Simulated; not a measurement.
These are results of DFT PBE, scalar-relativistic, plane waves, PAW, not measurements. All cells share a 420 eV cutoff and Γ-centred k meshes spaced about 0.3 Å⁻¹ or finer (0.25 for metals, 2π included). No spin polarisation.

A search over trial structures of NiMoIrPdW gave this relaxed cell.

```
CELL_PARAMETERS angstrom
-1.37004 1.37004 9.71647
1.37004 -1.37004 9.71647
1.37004 1.37004 -9.71647
ATOMIC_POSITIONS crystal
Ni 0.19862 0.19862 0.00000
Mo 0.60922 0.60922 0.00000
Pd 0.79309 0.79309 0.00000
Ir 0.39944 0.39944 0.00000
W 0.99565 0.99565 0.00000
```

Task: Is it a true minimum?

Result: As far as tested, yes. The phonons at Γ show no imaginary mode. (Phonon run: 16×16×16 k mesh, Gaussian smearing of 0.10 eV.) After random moves of the atoms it relaxes back. Other q points weren't tested. The optical modes at Γ run from 70 to 258 cm⁻¹. Ni has 4 Mo at 2.60 Å, 4 Pd at 2.67 Å and 4 Ni at 2.74 Å; Mo has 4 Ni at 2.60 Å, 4 Mo at 2.74 Å and 4 W at 2.94 Å; Pd is surrounded by 4 Ni at 2.67 Å, 4 Pd at 2.74 Å and 4 Ir at 2.83 Å; Ir is surrounded by 4 W at 2.69 Å, 4 Ir at 2.74 Å and 4 Pd at 2.83 Å; around W lie 4 Ir at 2.69 Å, 4 W at 2.74 Å and 4 Mo at 2.94 Å.

Spin–orbit coupling, which can matter for Ir and W, is left out. Spin polarisation was left out, though Ni can carry moments; a magnetic state may lie lower. Phonons of metals hang on the k mesh and the smearing.

Wall-clock times, where recorded: PBE cell relaxation (5 atoms), 60 s on 5 threads; PBE phonon run, 20 min on 12 threads. They ran on Arm Neoverse V2. Launch command of the longer: `dft run input.yaml --threads 12 --pin off --max-ram 43008MiB --backend cpu --events-out ev --progress --plain --runs-dir out`. The times give a sense of scale, and aren't a controlled comparison. The hosts were shared with other jobs. The program was a development build.
